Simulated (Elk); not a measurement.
# Structural energies of virtual metals along a row

Elk 11.2.3 (with local patches), all-electron APW+lo under PBE, scalar-relativistic bands without spin–orbit coupling, R·Kmax = 7.5, k spacing 0.17 Å⁻¹, smearing 0.05 to 0.08 eV. Each row is a metal of one kind of atom with the nuclear charge Z (fractional values are virtual atoms), in bcc, fcc and hcp (c/a = 1.62) at the volume given, which was set and not relaxed, so trends mix Z with V. N(EF) comes from the interpolated density of states. Spin is left out. Energies are extrapolated to zero smearing and carry up to 10 meV/atom of mesh noise.

```
   Z  V (Å³/atom)  fcc − bcc (meV/atom)  hcp − bcc (meV/atom)  N(EF) bcc (states/eV)  sphere radius (bohr)
3.47        14.42                     8                    19                   0.36                  2.38
4.00         7.44                   -19                   -93                   0.10                  1.91
4.18         7.66                     ?                  -153                   0.41                  1.93
5.00         6.11                     ?                     ?                   0.21                  1.79
```

(1) Give the missing entry: row "5.00", column "hcp − bcc (meV/atom)".

(2) What belongs in the row "5.00", column "fcc − bcc (meV/atom)"?

(3) Give the missing entry: row "4.18", column "fcc − bcc (meV/atom)".

Results:

(1) -163.

(2) -353.

(3) -111.

Timing: 12 timed runs behind this took 7.2 to 54 s of wall time each (median 14 s), on one thread of Arm Neoverse N1 or Arm Neoverse V1. Launch command: `OMP_NUM_THREADS=1 elk`. The hosts were shared, so the times are rough.
